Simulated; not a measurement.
# Which functional gives which lattice for LaSi2?

Starting cell:

```yaml
crystal:
  lattice:
    - [-2.13445, 2.13445, 6.91399]
    - [2.13445, -2.13445, 6.91399]
    - [2.13445, 2.13445, -6.91399]
  atoms:
    - { symbol: La, position: [0.00000, 0.00000, 0.00000] }
    - { symbol: La, position: [0.75000, 0.25000, 0.50000] }
    - { symbol: Si, position: [0.41546, 0.41546, 0.00000] }
    - { symbol: Si, position: [0.16546, 0.66546, 0.50000] }
    - { symbol: Si, position: [0.33454, 0.83454, 0.50000] }
    - { symbol: Si, position: [0.58454, 0.58454, 0.00000] }
```

Plane waves and PAW, scalar-relativistic (no spin–orbit coupling), 8×8×8 k-mesh. No spin polarisation. In the setting of the table the starting cell (space group I4_1/amd) has 7.544 × 7.544 × 7.544 Å, angles 147.1 / 147.1 / 47.2°. Each functional was followed to zero pressure with shape and atoms relaxed, then fitted over four more volumes within ±4 % of it.

Task: What cell, stiffness and gap does each give?

Result: 
```tsv
functional	V0 (Å³/atom)	cell	B0 (GPa)	B′ from the pressures	gap on the mesh	cutoff (eV)
r2SCAN	21.87	7.479 × 7.479 × 7.479 Å, angles 145.9 / 145.9 / 49.1°	84	4.1	zero (metallic on this mesh)	500
r2SCAN + D4	21.63	7.461 × 7.461 × 7.461 Å, angles 145.9 / 145.9 / 49.0°	85	4.0	zero (metallic on this mesh)	500
BLYP	23.24	7.617 × 7.617 × 7.617 Å, angles 145.7 / 145.7 / 49.2°	64	4.6	zero (metallic on this mesh)	420
```

The volumes span 7.4 %, from r2SCAN + D4 to BLYP, and the stiffness falls as the cell grows. Pairwise dispersion terms leave out the screening by a metal's electrons, and so tend to pull metals in too far. Adding D4 to r2SCAN pulls the cell in by 1.1 %.

Points behind the fit for BLYP:

```tsv
V (Å³/atom)	E − Emin (meV/atom)	P (GPa)
22.320	7.95	2.88
22.785	1.88	1.35
23.250	0.00	0.00
23.715	1.82	-1.22
24.180	6.96	-2.31
```

The choice of density functional matters far more here than the dispersion term: BLYP gives a clearly larger and softer lattice, while D4 leaves the r2SCAN stiffness almost unchanged. The angles barely differ between the three relaxed cells, so BLYP's expansion is nearly uniform rather than a stretch along one axis. Its likely origin is that LYP correlation does not recover the uniform electron gas, which tends to underbind metals, whereas r2SCAN respects that limit. The lower bulk modulus fits the same picture, with weaker cohesion and valence electrons spread over a larger volume.

Metallic behaviour in all three calculations agrees with simple electron counting. Trivalent La supplies more electrons than a three-connected silicon network needs for its single bonds and lone pairs, and the excess probably enters Si π* states mixed with La 5d. The spread between functionals measures sensitivity, not accuracy; ranking them would require a measured lattice and bulk modulus.

Cost: 18 of the runs behind this (inputs of 6 atoms) needed 4.1 to 28 s of wall time each (median 14 s), on 8 threads of Arm Neoverse V2. For example: BLYP fixed-volume relaxation (6 runs), 4.1 to 11 s each; r2SCAN fixed-volume relaxation (6 runs), 13 to 27 s each. Launch command: `dft run input.yaml --threads 8 --pin off --max-ram 12288MiB --backend cpu --events-out ev --progress --plain --runs-dir out`. The times give a sense of scale, and aren't a controlled comparison. The hosts were shared, so the times are rough. The program was a development build.
